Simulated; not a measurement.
Calculation for InP (zincblende type): DFT, PBE, PAW with the program's default frozen-core files, scalar-relativistic. This run: zincblende relaxed under pressure.

The start is a guessed cell of a prototype that needn't be stable.

Command: `dft run input.yaml --threads 1 --pin off --max-ram 3584MiB --backend cpu --events-out ev --progress --plain --runs-dir out` It took 19 s on 1 thread of Arm Neoverse V1, on a shared host, peak memory 0.36 GiB.

```yaml
crystal:
  lattice:
    - [0.0, 2.9441211987, 2.9441211987]
    - [2.9441211987, 0.0, 2.9441211987]
    - [2.9441211987, 2.9441211987, 0.0]
  atoms:
    - { symbol: In, position: [0.0, 0.0, 0.0] }
    - { symbol: P, position: [0.25, 0.25, 0.25] }
kpoints:
  mp_grid: { grid: [11, 11, 11] }
scf:
  occupations: { method: fermi_dirac, width: 0.1 }
hamiltonian:
  xc: pbe
  pseudopotentials: { kind: paw }
output:
  forces: true
  stress: true
  eigenvalues: true
relax:
  f_tol: 0.005
  max_steps: 40
  cell: { p_target: 0.0037, stress_tol: 0.03 }
```

Output:

```
Engine: dft
Pseudopotentials: kind: paw
Pseudopotential: In, paw, valence charge 13, recommended cutoff 420 eV (normal), In.paw
Pseudopotential: P, paw, valence charge 5, recommended cutoff 420 eV (normal), P.paw
Functional definition: PBE
  parameter kappa = 0.804
  parameter beta = 0.06672455060314922
  exchange = pbe_x(kappa = kappa, mu = beta*pi^2/3)
  correlation = pbe_c(beta = beta)
Crystal: 2 atoms, lattice volume = 51.038 Å³
Basis set: ecut = 420 eV, 965 PW (Γ), exchange–correlation on 60×60×60 points (8 copies of the dense FFT grid, shifted against one another)
Bands: 13, of which v1, the nominal top of the filled ones, is band 9 counted from 1 (8 counted from 0)
Symmetry: 24 space group operations
Space group: F-43m (ITA 216), of the structure as read, at distance tolerance 3.7e-5 Å
k-points: 56 of 1331 (time reversal used)
Non-local potential: In, projectors of the file, l = 0: 2, l = 1: 2, l = 2: 2, l = 3: 2
Non-local potential: P, projectors of the file, l = 0: 2, l = 1: 2, l = 2: 2
PAW form: soft (Blöchl's): semilocal exchange-correlation on the pseudo side does not see the compensation charge
PAW one-centre angular grid: In, 590 points (default); XC on 64 Gauss nodes
PAW one-centre angular grid: P, 110 points (default); XC on 64 Gauss nodes
Initial density: superposition of atomic densities (neutral atoms: chi_scale 0, normalization atom), corrected by the library's trained network
Initial wavefunctions: pseudopotential atomic-orbital guess
Functional: x = pbe(κ = 0.804, μ = 0.2195149727645171), c = pbe(β = 0.06672455060314922)
SCF iter   1: F=—  HF=-6353.997801 eV  |F-HF|=—  |Δ(HF+E_count)|=         —  Δρ=2.00e-3  dr2=4.40e-3  ethr=1.77e-3  ⟨swp⟩=6.2  Hψ=4800  notcnv=0
preconditioner: auto → none  [insulator: Δε(μ)=0.625 eV  Ē_g=14.690 eV  σ=0.100 eV  W_gap=0.83  n_scr=14 (ndim 8)  ℏωp=22.1 eV  f_vac=0.022  D(μ)=0.00/eV (n_scr^D=0)  ε∞_Penn≈3.3]
SCF iter   2: F=—  HF=-6353.995596 eV  |F-HF|=—  |Δ(HF+E_count)|=   2.21e-3  Δρ=1.22e-3  dr2=7.52e-4  ethr=2.45e-5  ⟨swp⟩=2.0  Hψ=1696  notcnv=0
SCF iter   3: F=—  HF=-6353.995394 eV  |F-HF|=—  |Δ(HF+E_count)|=   2.01e-4  Δρ=3.67e-4  dr2=6.95e-5  ethr=4.18e-6  ⟨swp⟩=2.1  Hψ=1241  notcnv=0
SCF iter   4: F=—  HF=-6353.995442 eV  |F-HF|=—  |Δ(HF+E_count)|=   4.79e-5  Δρ=1.15e-4  dr2=5.25e-6  ethr=3.86e-7  ⟨swp⟩=2.0  Hψ=1264  notcnv=0
SCF iter   5: F=—  HF=-6353.995445 eV  |F-HF|=—  |Δ(HF+E_count)|=   2.94e-6  Δρ=7.11e-5  dr2=2.38e-6  ethr=2.92e-8  ⟨swp⟩=2.0  Hψ=1253  notcnv=0
SCF iter   6: F=-6353.995445 eV  HF=-6353.995445 eV  |F-HF|=1.60e-8  |Δ(HF+E_count)|=   6.21e-7  Δρ=8.52e-6  dr2=3.23e-8  ethr=5.56e-10  ⟨swp⟩=5.3  Hψ=4090  notcnv=0
SCF 1 converged in 6 iterations: F = -6353.995445 eV  dr2 = 3.23e-8
  greatest PAW one-centre occupation: 0.981 electrons in one spin orbital (limit 2), on the In atom at site 0 (counted from 0), in its partial waves of l = 2
relax step   1: F+E_penalty+E_count = -6353.99544451 eV  Δ(F+E_penalty+E_count) = +0.000e0 eV  max|allowed force component| = 2.313e-16 eV/Å  Δτ_max = 0.0000 Å  P = +2.340 GPa  Ω = 51.038 Å³  (6 SCF iters, dr2 threshold 1.00e-7 eV, accepted)
Crystal: 2 atoms, lattice volume = 53.167 Å³
Basis set: ecut = 420 eV, 1037 PW (Γ), exchange–correlation on 60×60×60 points (8 copies of the dense FFT grid, shifted against one another)
Initial density: handed on by an earlier stage of this run
Initial wavefunctions: those handed on with the density
iter 1 solved again at ethr=1.85e-5 eV; its pass at ethr=3.10e-3 eV (dr2=3.33e-3 eV) is discarded
SCF iter   1: F=—  HF=-6354.008721 eV  |F-HF|=—  |Δ(HF+E_count)|=         —  Δρ=1.79e-3  dr2=3.29e-3  ethr=1.85e-5  ⟨swp⟩=2.0  Hψ=5341  notcnv=0
preconditioner: auto → none  [insulator: Δε(μ)=0.404 eV  Ē_g=14.523 eV  σ=0.100 eV  W_gap=0.56  n_scr=14 (ndim 8)  ℏωp=21.6 eV  f_vac=0.027  D(μ)=0.01/eV (n_scr^D=0)  ε∞_Penn≈3.2]
SCF iter   2: F=—  HF=-6354.007991 eV  |F-HF|=—  |Δ(HF+E_count)|=   7.30e-4  Δρ=6.72e-4  dr2=2.57e-4  ethr=1.83e-5  ⟨swp⟩=2.0  Hψ=943  notcnv=0
SCF iter   3: F=—  HF=-6354.007999 eV  |F-HF|=—  |Δ(HF+E_count)|=   8.07e-6  Δρ=2.92e-4  dr2=4.59e-5  ethr=1.43e-6  ⟨swp⟩=3.0  Hψ=1271  notcnv=0
SCF iter   4: F=—  HF=-6354.008024 eV  |F-HF|=—  |Δ(HF+E_count)|=   2.49e-5  Δρ=1.52e-4  dr2=1.24e-5  ethr=2.55e-7  ⟨swp⟩=2.9  Hψ=1290  notcnv=0
SCF iter   5: F=—  HF=-6354.008027 eV  |F-HF|=—  |Δ(HF+E_count)|=   3.41e-6  Δρ=3.38e-5  dr2=6.19e-7  ethr=6.91e-8  ⟨swp⟩=3.0  Hψ=1314  notcnv=0
SCF iter   6: F=-6354.008028 eV  HF=-6354.008028 eV  |F-HF|=5.18e-9  |Δ(HF+E_count)|=   4.86e-7  Δρ=3.48e-6  dr2=8.87e-9  ethr=1.11e-9  ⟨swp⟩=7.2  Hψ=4106  notcnv=0
SCF 2 converged in 6 iterations: F = -6354.008028 eV  dr2 = 8.87e-9
relax step   2: F+E_penalty+E_count = -6354.00802759 eV  Δ(F+E_penalty+E_count) = -1.258e-2 eV  max|allowed force component| = 1.041e-16 eV/Å  Δτ_max = 0.0000 Å  P = -0.271 GPa  Ω = 53.167 Å³  energy of the carried Pulay correction = -4.904e-4 eV  (6 SCF iters, dr2 threshold 2.00e-7 eV, accepted)
Crystal: 2 atoms, lattice volume = 52.934 Å³
iter 1 solved again at ethr=1.87e-7 eV; its pass at ethr=3.10e-3 eV (dr2=3.36e-5 eV) is discarded
SCF iter   1: F=—  HF=-6354.008295 eV  |F-HF|=—  |Δ(HF+E_count)|=         —  Δρ=1.86e-4  dr2=3.49e-5  ethr=1.87e-7  ⟨swp⟩=3.0  Hψ=4984  notcnv=0
preconditioner: auto → none  [insulator: Δε(μ)=0.442 eV  Ē_g=14.528 eV  σ=0.100 eV  W_gap=0.62  n_scr=14 (ndim 8)  ℏωp=21.7 eV  f_vac=0.019  D(μ)=0.01/eV (n_scr^D=0)  ε∞_Penn≈3.2]
SCF iter   2: F=—  HF=-6354.008288 eV  |F-HF|=—  |Δ(HF+E_count)|=   6.61e-6  Δρ=7.02e-5  dr2=2.74e-6  ethr=1.87e-7  ⟨swp⟩=2.0  Hψ=940  notcnv=0
SCF iter   3: F=—  HF=-6354.008288 eV  |F-HF|=—  |Δ(HF+E_count)|=   3.57e-8  Δρ=3.00e-5  dr2=4.74e-7  ethr=1.52e-8  ⟨swp⟩=3.0  Hψ=1284  notcnv=0
SCF iter   4: F=-6354.008288 eV  HF=-6354.008288 eV  |F-HF|=8.48e-9  |Δ(HF+E_count)|=   2.01e-7  Δρ=1.56e-5  dr2=1.27e-7  ethr=1.05e-9  ⟨swp⟩=6.2  Hψ=3739  notcnv=0
SCF 3 converged in 4 iterations: F = -6354.008288 eV  dr2 = 1.27e-7
relax step   3: F+E_penalty+E_count = -6354.00828838 eV  Δ(F+E_penalty+E_count) = -2.608e-4 eV  max|allowed force component| = 1.133e-16 eV/Å  Δτ_max = 0.0000 Å  P = -0.014 GPa  Ω = 52.934 Å³  energy of the carried Pulay correction = -4.378e-4 eV  (4 SCF iters, dr2 threshold 1.89e-7 eV, accepted)
[... lines left out ...]
SCF iter   1: F=—  HF=-6354.008722 eV  |F-HF|=—  |Δ(HF+E_count)|=         —  Δρ=5.50e-5  dr2=3.43e-7  ethr=1.04e-6  ⟨swp⟩=3.3  Hψ=6597  notcnv=0
eigensolver tolerance schedule: the retry pair's looser diagonalisation over-reported the residual by 543.48 of it (diagonalisation noise at 0.22 of the residual, at the tolerance the schedule requests for it); recorded, not acted on — ethr = c·dr2/N_el stays at c = 1.0e-1
preconditioner: auto → none  [insulator: Δε(μ)=0.440 eV  Ē_g=14.530 eV  σ=0.100 eV  W_gap=0.62  n_scr=14 (ndim 8)  ℏωp=21.7 eV  f_vac=0.019  D(μ)=0.01/eV (n_scr^D=0)  ε∞_Penn≈3.2]
SCF iter   2: F=—  HF=-6354.008725 eV  |F-HF|=—  |Δ(HF+E_count)|=   3.32e-6  Δρ=2.52e-5  dr2=8.45e-8  ethr=1.91e-9  ⟨swp⟩=2.4  Hψ=1256  notcnv=0
SCF iter   3: F=—  HF=-6354.008726 eV  |F-HF|=—  |Δ(HF+E_count)|=   5.54e-7  Δρ=7.22e-6  dr2=1.55e-8  ethr=4.70e-10  ⟨swp⟩=2.4  Hψ=1269  notcnv=0
SCF iter   4: F=—  HF=-6354.008726 eV  |F-HF|=—  |Δ(HF+E_count)|=   2.47e-8  Δρ=1.40e-6  dr2=4.75e-10  ethr=8.59e-11  ⟨swp⟩=2.0  Hψ=1256  notcnv=0
SCF iter   5: F=—  HF=-6354.008726 eV  |F-HF|=—  |Δ(HF+E_count)|=   1.21e-9  Δρ=4.12e-7  dr2=4.27e-11  ethr=2.64e-12  ⟨swp⟩=2.8  Hψ=1257  notcnv=0
SCF iter   6: F=-6354.008726 eV  HF=-6354.008726 eV  |F-HF|=2.73e-12  |Δ(HF+E_count)|=  1.04e-10  Δρ=1.01e-7  dr2=2.66e-12  ethr=1.00e-12  ⟨swp⟩=7.6  Hψ=3872  notcnv=0
SCF 4 converged in 6 iterations: F = -6354.008726 eV  dr2 = 2.66e-12
relax step   4: F+E_penalty+E_count = -6354.00872563 eV  Δ(F+E_penalty+E_count) = -4.372e-4 eV  max|allowed force component| = 6.245e-17 eV/Å  Δτ_max = 0.0000 Å  P = -0.013 GPa  Ω = 52.934 Å³  stress off target by 1.71e-2 GPa  SCF on the basis re-selected at this cell (its energy is not comparable with the rows above)  (6 SCF iters)
basis re-selected at this cell: Δ(F+E_penalty+E_count) = -4.372e-4 eV, ΔP = +0.001 GPa vs the last step (what re-selecting the basis moved, of the pressure what is left beyond the Pulay correction that the steps carried, after the strain that the cell walked since its last selection, with what the two solves' SCF thresholds leave and, on support functions, any second-order correction that the steps lacked; it is no measure of the basis error at this ecutwfc). This SCF's stress stands 1.71e-2 GPa from its target on what of the cell is left free (relax.cell.stress_tol is 3.00e-2 GPa) and its largest allowed force component is 6.25e-17 eV/Å (relax.f_tol is 5.00e-3 eV/Å): within both
SCF converged after 6 iterations
Free energy (F): -6354.008726 eV
Harris-Foulkes:  -6354.008726 eV  (|F-HF|=2.73e-12)
Internal energy: -6354.008291 eV  (E = F + TS)
E sigma→0 (E₀):  -6354.008508 eV
Entropy (-TS):   -0.000434 eV (-0.217 meV/atom)
Fermi energy:    6.754053 eV
--- Per-component energies (eV) ---
  E_band       = -61.259073
  E_kinetic    = 312.178421
  E_local      = -1428.521767  (includes V_loc(G=0)·N_el)
  E_nonlocal   = 401.288939
  E_hartree    = 562.545189
  E_xc         = -275.996653
  E_vxc        = -159.057337  (∫ρ·V_xc dr)
  E_paw        = -4725.122978  (= ΣΔE_a)
  E_vpaw       = -312.237689  (= ΣTr[D̂ρ^β])
  E_aug_tail   = 0.000028  (compensation charges beyond the density's cutoff)
  E_ewald      = -1200.379471
  E_smearing   = -0.000434  (= −TS)
  E_closure    = -0.000000  (closes the sum)
  Σ components = -6354.008726   (vs F -6354.008726, Δ=0.00e0)
--- Forces (eV/Å), atoms counted from 1 ---
  atom   1  In     0.00000000    -0.00000000    -0.00000000
  atom   2  P     -0.00000000     0.00000000     0.00000000
  max |Σ_I F_I| component: 6.48e-17 eV/Å
--- Stress (GPa, compression-positive) ---
       -0.013411      -0.000000       0.000000
        0.000000      -0.013411       0.000000
        0.000000       0.000000      -0.013411
  P = ⅓ Tr σ = -0.0134 GPa (-0.134 kbar)
--- Band table (eV; the first three rows and the last of 56) ---
  k-point 0: bands = ["-7.7208", "-7.7208", "-7.7208", "-7.5923", "-7.5923", "-4.8113", "6.3724", "6.3724", "6.3724", "6.8129", "10.4600", "10.4600", "10.4600"]
  k-point 1: bands = ["-7.7291", "-7.7174", "-7.7174", "-7.5923", "-7.5923", "-4.7236", "5.3160", "6.2774", "6.2774", "7.5976", "10.4875", "10.6067", "10.6067"]
  k-point 2: bands = ["-7.7506", "-7.7087", "-7.7087", "-7.5916", "-7.5916", "-4.4700", "3.9919", "6.0507", "6.0507", "8.0258", "10.8999", "10.9276", "10.9276"]
  k-point 55: bands = ["-7.8467", "-7.6704", "-7.6410", "-7.6088", "-7.5793", "-2.6181", "0.9924", "3.4447", "3.9672", "10.1224", "10.8252", "11.9458", "12.8409"]
--- Relaxed structure (3 steps of the walk, 3 accepted, 1 SCFs on fresh bases) ---
  F+E_penalty+E_count = -6354.00872563 eV   max|allowed force component| = 6.245e-17 eV/Å   (the final SCF, on the basis selected at the relaxed cell)
  cell:  # Å, volume = 52.9341 Å³
    - [3.566760423026913e-34, 2.9801289668492257, 2.9801289668492257]
    - [2.9801289668492257, 5.8978931280766454e-33, 2.9801289668492257]
    - [2.9801289668492257, 2.9801289668492257, 7.808657640412492e-33]
  atoms:
    - { symbol: In, position: [-1.7444299464642923e-33, 1.5754382954005637e-33, 1.913421597528021e-33] }
    - { symbol: P, position: [0.25, 0.25, 0.25] }
```

Next run (wurtzite relaxed under pressure), as changes to the input before:

```diff
   lattice:
-    - [0.0, 2.9441211987, 2.9441211987]
-    - [2.9441211987, 0.0, 2.9441211987]
-    - [2.9441211987, 2.9441211987, 0.0]
+    - [4.1661631134, 0.0, 0.0]
+    - [-2.0830815567, 3.6080030926, 0.0]
+    - [0.0, 0.0, 6.7908458749]
   atoms:
-    - { symbol: In, position: [0.0, 0.0, 0.0] }
-    - { symbol: P, position: [0.25, 0.25, 0.25] }
+    - { symbol: In, position: [0.3333333333, 0.6666666667, 0.0] }
+    - { symbol: In, position: [0.6666666667, 0.3333333333, 0.5] }
+    - { symbol: P, position: [0.3333333333, 0.6666666667, 0.376] }
+    - { symbol: P, position: [0.6666666667, 0.3333333333, 0.876] }
 kpoints:
-  mp_grid: { grid: [11, 11, 11] }
+  mp_grid: { grid: [9, 9, 5] }
 scf:
   eigenvalues: true
+  write_density: true
+  write_potential: true
+  elf: true
+  volumetric_format: npy
 relax:
```

Results part of the output:

```
basis re-selected at this cell: Δ(F+E_penalty+E_count) = -8.645e-4 eV, ΔP = +0.001 GPa vs the last step (what re-selecting the basis moved, of the pressure what is left beyond the Pulay correction that the steps carried, after the strain that the cell walked since its last selection, with what the two solves' SCF thresholds leave and, on support functions, any second-order correction that the steps lacked; it is no measure of the basis error at this ecutwfc). This SCF's stress stands 4.19e-3 GPa from its target on what of the cell is left free (relax.cell.stress_tol is 3.00e-2 GPa) and its largest allowed force component is 3.12e-4 eV/Å (relax.f_tol is 5.00e-3 eV/Å): within both
SCF converged after 5 iterations
Free energy (F): -12707.994497 eV
Harris-Foulkes:  -12707.994497 eV  (|F-HF|=5.28e-11)
Internal energy: -12707.993634 eV  (E = F + TS)
E sigma→0 (E₀):  -12707.994065 eV
Entropy (-TS):   -0.000862 eV (-0.216 meV/atom)
Fermi energy:    6.787955 eV
--- Per-component energies (eV) ---
  E_band       = -122.286631
  E_kinetic    = 624.489655
  E_local      = -2861.168245  (includes V_loc(G=0)·N_el)
  E_nonlocal   = 802.630701
  E_hartree    = 1127.266990
  E_xc         = -551.997733
  E_vxc        = -318.129445  (∫ρ·V_xc dr)
  E_paw        = -9450.356429  (= ΣΔE_a)
  E_vpaw       = -624.643257  (= ΣTr[D̂ρ^β])
  E_aug_tail   = 0.000057  (compensation charges beyond the density's cutoff)
  E_ewald      = -2398.858631
  E_smearing   = -0.000862  (= −TS)
  E_closure    = -0.000000  (closes the sum)
  Σ components = -12707.994497   (vs F -12707.994497, Δ=0.00e0)
--- Forces (eV/Å), atoms counted from 1 ---
  atom   1  In    -0.00000000    -0.00000000     0.00031151
  atom   2  In     0.00000000    -0.00000000     0.00031151
  atom   3  P     -0.00000000     0.00000000    -0.00031159
  atom   4  P     -0.00000000     0.00000000    -0.00031159
  max |Σ_I F_I| component: 1.60e-7 eV/Å
--- Stress (GPa, compression-positive) ---
        0.007895       0.000000       0.000000
        0.000000       0.007895       0.000000
        0.000000       0.000000       0.002694
  P = ⅓ Tr σ = 0.0062 GPa (0.062 kbar)
--- Band table (eV; the first three rows and the last of 36) ---
  k-point 0: bands = ["-7.8133", "-7.7141", "-7.7090", "-7.7090", "-7.6899", "-7.6899", "-7.5998", "-7.5998", "-7.5711", "-7.5711", "-4.8138", "-3.2419", "0.9054", "5.4620", "5.4620", "6.3265", "6.4234", "6.4234", "6.9258", "7.5646", "10.3799", "10.3799"]
  k-point 1: bands = ["-7.8040", "-7.7237", "-7.7076", "-7.7076", "-7.6922", "-7.6922", "-7.5966", "-7.5966", "-7.5734", "-7.5734", "-4.7085", "-3.4725", "1.3283", "5.1568", "5.5394", "5.5394", "6.3126", "6.3126", "7.6658", "7.8572", "10.4790", "10.4790"]
  k-point 2: bands = ["-7.7794", "-7.7487", "-7.7036", "-7.7036", "-7.6976", "-7.6976", "-7.5888", "-7.5888", "-7.5799", "-7.5799", "-4.4050", "-3.9510", "2.3693", "3.7123", "5.7537", "5.7537", "6.0463", "6.0463", "7.9447", "8.2276", "10.7618", "10.7618"]
  k-point 35: bands = ["-7.8342", "-7.8342", "-7.6698", "-7.6562", "-7.6562", "-7.6562", "-7.5931", "-7.5870", "-7.5870", "-7.5850", "-2.7637", "-2.7637", "0.9671", "0.9671", "3.1768", "3.6136", "4.9483", "4.9483", "9.0615", "9.0615", "10.4939", "11.7113"]
--- Relaxed structure (4 steps of the walk, 4 accepted, 1 SCFs on fresh bases) ---
  F+E_penalty+E_count = -12707.99449661 eV   max|allowed force component| = 3.116e-4 eV/Å   (the final SCF, on the basis selected at the relaxed cell)
  cell:  # Å, volume = 105.7988 Å³
    - [4.206706534369062, -2.7469729925988383e-33, 1.3734864962994192e-33]
    - [-2.103353267184531, 3.6431147250296037, -2.9025184896631675e-34]
    - [-1.3059567435603e-33, 2.238782988960514e-33, 6.903442599722066]
  atoms:
    - { symbol: In, position: [0.33333333333333326, 0.6666666666666665, 0.0006305680539579032] }
    - { symbol: In, position: [0.6666666666666665, 0.33333333333333326, 0.5006305680539578] }
    - { symbol: P, position: [0.33333333333333326, 0.6666666666666665, 0.37536943194604205] }
    - { symbol: P, position: [0.6666666666666665, 0.33333333333333326, 0.875369431946042] }
```

Next run (NiAs relaxed under pressure), as changes to the input before:

```diff
   lattice:
-    - [4.1661631134, 0.0, 0.0]
-    - [-2.0830815567, 3.6080030926, 0.0]
-    - [0.0, 0.0, 6.7908458749]
+    - [3.9868309662, 0.0, 0.0]
+    - [-1.9934154831, 3.4526968973, 0.0]
+    - [0.0, 0.0, 6.1795879976]
   atoms:
-    - { symbol: In, position: [0.3333333333, 0.6666666667, 0.0] }
-    - { symbol: In, position: [0.6666666667, 0.3333333333, 0.5] }
-    - { symbol: P, position: [0.3333333333, 0.6666666667, 0.376] }
-    - { symbol: P, position: [0.6666666667, 0.3333333333, 0.876] }
+    - { symbol: In, position: [0.0, 0.0, 0.0] }
+    - { symbol: In, position: [0.0, 0.0, 0.5] }
+    - { symbol: P, position: [0.3333333333, 0.6666666667, 0.25] }
+    - { symbol: P, position: [0.6666666667, 0.3333333333, 0.75] }
 kpoints:
```

Results part of the output:

```
basis re-selected at this cell: Δ(F+E_penalty+E_count) = +5.379e-7 eV, ΔP = +0.000 GPa vs the last step (what re-selecting the basis moved, of the pressure what is left beyond the Pulay correction that the steps carried, after the strain that the cell walked since its last selection, with what the two solves' SCF thresholds leave and, on support functions, any second-order correction that the steps lacked; it is no measure of the basis error at this ecutwfc). This SCF's stress stands 2.01e-3 GPa from its target on what of the cell is left free (relax.cell.stress_tol is 3.00e-2 GPa) and its largest allowed force component is 4.42e-16 eV/Å (relax.f_tol is 5.00e-3 eV/Å): within both
SCF converged after 7 iterations
Free energy (F): -12706.829254 eV
Harris-Foulkes:  -12706.829254 eV  (|F-HF|=1.64e-11)
Internal energy: -12706.790114 eV  (E = F + TS)
E sigma→0 (E₀):  -12706.809684 eV
Entropy (-TS):   -0.039141 eV (-9.785 meV/atom)
Fermi energy:    9.027511 eV
--- Per-component energies (eV) ---
  E_band       = -35.558178
  E_kinetic    = 623.243450
  E_local      = -2454.778314  (includes V_loc(G=0)·N_el)
  E_nonlocal   = 803.302286
  E_hartree    = 967.292739
  E_xc         = -551.934904
  E_vxc        = -318.169573  (∫ρ·V_xc dr)
  E_paw        = -9449.889257  (= ΣΔE_a)
  E_vpaw       = -623.741772  (= ΣTr[D̂ρ^β])
  E_aug_tail   = 0.000059  (compensation charges beyond the density's cutoff)
  E_ewald      = -2644.026173
  E_smearing   = -0.039141  (= −TS)
  E_closure    = -0.000000  (closes the sum)
  Σ components = -12706.829254   (vs F -12706.829254, Δ=0.00e0)
--- Forces (eV/Å), atoms counted from 1 ---
  atom   1  In     0.00000000     0.00000000     0.00000000
  atom   2  In    -0.00000000    -0.00000000     0.00000000
  atom   3  P      0.00000000     0.00000000    -0.00000000
  atom   4  P     -0.00000000    -0.00000000     0.00000000
  max |Σ_I F_I| component: 5.55e-17 eV/Å
--- Stress (GPa, compression-positive) ---
        0.005579      -0.000000      -0.000000
       -0.000000       0.005579       0.000000
       -0.000000       0.000000       0.001688
  P = ⅓ Tr σ = 0.0043 GPa (0.043 kbar)
--- Band table (eV; the first three rows and the last of 36) ---
  k-point 0: bands = ["-5.4446", "-5.3507", "-5.3507", "-5.2638", "-5.2638", "-5.2533", "-5.2533", "-5.1583", "-5.1583", "-5.1385", "-2.9741", "-1.0976", "2.2281", "8.3558", "8.6913", "8.6913", "9.0043", "9.2798", "9.2798", "11.5098", "13.8722", "13.8722"]
  k-point 1: bands = ["-5.4142", "-5.3393", "-5.3393", "-5.2691", "-5.2691", "-5.2477", "-5.2477", "-5.1707", "-5.1707", "-5.1667", "-2.8618", "-1.4149", "2.7522", "7.0550", "8.7571", "8.7571", "9.2360", "9.2360", "10.1161", "11.5469", "13.8305", "13.8305"]
  k-point 2: bands = ["-5.3360", "-5.3121", "-5.3121", "-5.2853", "-5.2853", "-5.2415", "-5.2299", "-5.2299", "-5.2005", "-5.2005", "-2.5302", "-2.0097", "3.9572", "5.4549", "8.9221", "8.9221", "9.1068", "9.1068", "11.1048", "11.5300", "13.8325", "13.8325"]
  k-point 35: bands = ["-5.4312", "-5.4312", "-5.3071", "-5.3071", "-5.2796", "-5.2170", "-5.2170", "-5.1965", "-5.1965", "-5.1716", "-0.0901", "-0.0901", "2.9626", "3.6230", "5.0374", "5.0374", "8.4281", "8.4281", "9.3817", "11.2955", "11.7509", "11.7509"]
--- Relaxed structure (6 steps of the walk, 6 accepted, 2 SCFs on fresh bases) ---
  F+E_penalty+E_count = -12706.82925445 eV   max|allowed force component| = 4.418e-16 eV/Å   (the final SCF, on the basis selected at the relaxed cell)
  cell:  # Å, volume = 86.4138 Å³
    - [3.8738199516761984, -4.1901633193317995e-33, -3.515862439383891e-18]
    - [-1.9369099758380992, 3.3548264878385945, 1.7579312196919446e-18]
    - [-5.449586781054882e-18, -9.471515003090045e-34, 6.649268154048821]
  atoms:
    - { symbol: In, position: [2.0534036035193633e-34, 1.714086814150325e-34, 4.869686359792563e-36] }
    - { symbol: In, position: [9.62964972193618e-35, 1.7257077417038865e-34, 0.49999999999999994] }
    - { symbol: P, position: [0.3333333333333333, 0.6666666666666666, 0.24999999999999997] }
    - { symbol: P, position: [0.6666666666666666, 0.3333333333333333, 0.75] }
```
